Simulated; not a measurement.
## Bi: the change of pressure and energy above lowest point with volume per atom

All results are calculated (development build). Equation of state of a cubic crystal from periodic Kohn-Sham density functional theory without spin; pressure corrected for the finite basis.

Cell of the first row (space group Pm-3m, No. 221):
```
Bi
1.0
      3.2099     0.0000     0.0000
      0.0000     3.2099     0.0000
      0.0000     0.0000     3.2099
Bi
1
Direct
  0.00000 0.00000 0.00000
```

Settings of every row: formula Bi; structure type simple cubic; functional PBE; spin treatment none; k mesh 17x17x17; occupation method fermi-dirac; occupation width 0.061225619 eV; wave cutoff 420 eV; datasets soft-1 PAW; density cutoff ratio 4.

Limits: a cubic model structure, not a phase known at ambient conditions; modest k-mesh, values are not fully converged in k; no spin-orbit coupling with 6p elements.

| row | volume per atom (Å³) | pressure (GPa) | energy above lowest point (meV/atom) |
| --- | --- | --- | --- |
| 1 | 33.072 | 3.308 | 20.53 |
| 2 | 33.776 | 2.076 | 8.76 |
| 3 | 34.48 | ? | ? |
| 4 | 35.183 | -0.002 | 0 |
| 5 | 35.887 | -0.876 | 1.96 |
| 6 | 36.591 | -1.656 | 7.56 |
| 7 | 37.294 | -2.351 | 16.39 |

Question: what pressure and energy above lowest point should row 3 give?

Worked fit of pressure. Take u = (V_r/V)^(2/3) − 1 with V_r = 35.535 Å³ an atom, which is twice the finite (Eulerian) strain; such expansions in the strain, on which the Birch-Murnaghan equation of state is built, carry the rest volume and the bulk modulus. The shown rows have u = 0.04905, 0.03442, 0.00666, -0.00655, -0.01933, -0.0317. Least squares give pressure = −0.4515 + 66.178 × u + 203.7 × u² + 198.6 × u³ GPa; a parabola predicts inner rows, each left out in turn, worse (root mean square 0.004 against 0.0006 GPa). All shown rows lie on it to the printed digit. The pressure vanishes at u = 0.0067, or V = 35.18 Å³ an atom, and there the bulk modulus at fixed shape and fractions is B = −V dP/dV = (2/3)(1 + u) dP/du = 46.3 GPa. The withheld row has u = 0.0203, so the fit gives −0.4515 + 66.178 × (0.0203) + 203.7 × (0.0203)² + 198.6 × (0.0203)³ = 0.978 GPa.

The calculation gave 0.978 GPa. The fit meets it to the printed digit.

Worked fit of energy above lowest point. Take u = (V_r/V)^(2/3) − 1 with V_r = 35.535 Å³ an atom, which is twice the finite (Eulerian) strain; such expansions in the strain, on which the Birch-Murnaghan equation of state is built, carry the rest volume and the bulk modulus. The shown rows have u = 0.04905, 0.03442, 0.00666, -0.00655, -0.01933, -0.0317. Least squares give energy above lowest point = 0.501 − 149.97 × u + 11200.1 × u² + 3724 × u³ meV/atom; a parabola predicts inner rows, each left out in turn, worse (root mean square 0.075 against 0.0033 meV/atom). All shown rows lie on it to the printed digit. Its lowest point lies at u = 0.0067, or V = 35.18 Å³ an atom, and the curvature there gives the bulk modulus at fixed shape and fractions, B = (4/9)(1 + u)² E″(u)/V = 46.3 GPa. The withheld row has u = 0.0203, so the fit gives 0.501 − 149.97 × (0.0203) + 11200.1 × (0.0203)² + 3724 × (0.0203)³ = 2.10 meV/atom.

The calculation gave 2.1 meV/atom. The fit meets it to the printed digit.
